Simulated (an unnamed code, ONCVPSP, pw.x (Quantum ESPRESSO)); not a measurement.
## Equation-of-state test of one ONCV potential (W (Z = 74))

| Quantity | Value |
| --- | --- |
| Element | W (Z = 74) |
| Generator | ONCVPSP 4.0.1.1 (patched build) |
| Type | optimised norm-conserving Vanderbilt (ONCV) |
| Functional | PBE |
| Relativity | scalar-relativistic |
| Frozen core | [Kr] 4d10 4f14 |
| Valence charge | 14 |
| Reference configuration | 5s2 5p6 5d4 6s2 |
| Partial waves | 5s+6s: rc 2.00 bohr, ncon 4, nbas 8, qcut 5.8 1/bohr, 2 projectors; 5p: rc 1.60 bohr, ncon 4, nbas 8, qcut 7.3 1/bohr, 2 projectors, debl 2.7 Ha; 5d: rc 2.80 bohr, ncon 4, nbas 9, qcut 4.5 1/bohr, 2 projectors, debl 2.6 Ha |
| Local potential | polynomial inside 1.25 bohr (lpopt 5, dvloc0 1 Ha) |
| Core correction | polynomial model core, fcfact 0.5 |

Crystal test: fcc W in pw.x 7.5, no spin, 14³ k-points, Fermi–Dirac smearing 0.01 Ry, cutoffs 60/240 Ry. The reference is all-electron LAPW (unnamed code) with the same functional, mesh and smearing; V0 and B0 come from Birch–Murnaghan fits to the pressures at five volumes. Errors are pseudo minus all-electron; Δ is the rms difference of the E(V) curves that follow from these fits, minima aligned, over ±6 % about the mean V0. Mesh and smearing are coarse, so the numbers serve the comparison and aren't converged zero-temperature values; the lattice is a test structure that the element need not adopt.

```json
{"V (Å³/atom)": "15.654", "P all-electron (GPa)": "15.90", "P pseudo (GPa)": "12.09"}
{"V (Å³/atom)": "16.066", "P all-electron (GPa)": "7.42", "P pseudo (GPa)": "4.20"}
{"V (Å³/atom)": "16.478", "P all-electron (GPa)": "-0.06", "P pseudo (GPa)": "-2.82"}
{"V (Å³/atom)": "16.890", "P all-electron (GPa)": "-6.66", "P pseudo (GPa)": "-8.98"}
{"V (Å³/atom)": "17.302", "P all-electron (GPa)": "-12.47", "P pseudo (GPa)": "-14.44"}
```

All-electron: a0 = 4.039 Å (V0 = 16.47 Å³/atom), B0 = 280.9 GPa.

Pseudopotential: mean pressure error (GPa): -2.82; a0 (Å): 4.025; a0 error (%): -0.34; B0 error (%): -2.6; Δ (meV/atom): 10.4.

Task: At the middle volume, how do free energy and pressure move when the wave cutoff is lowered (ecutrho kept at four times it)?

Result:

```json
{"cutoff (Ry)": "27", "shift of F (meV/atom)": "+920.6", "shift of P (GPa)": "+3.64"}
{"cutoff (Ry)": "36", "shift of F (meV/atom)": "+366.1", "shift of P (GPa)": "-14.10"}
{"cutoff (Ry)": "48", "shift of F (meV/atom)": "+27.0", "shift of P (GPa)": "-2.74"}
```

The run at the middle volume (104 k-points, 7 iterations) took about 17 s on one core of a shared host (Neoverse-V2, 96 threads, 742 GiB, load 84).
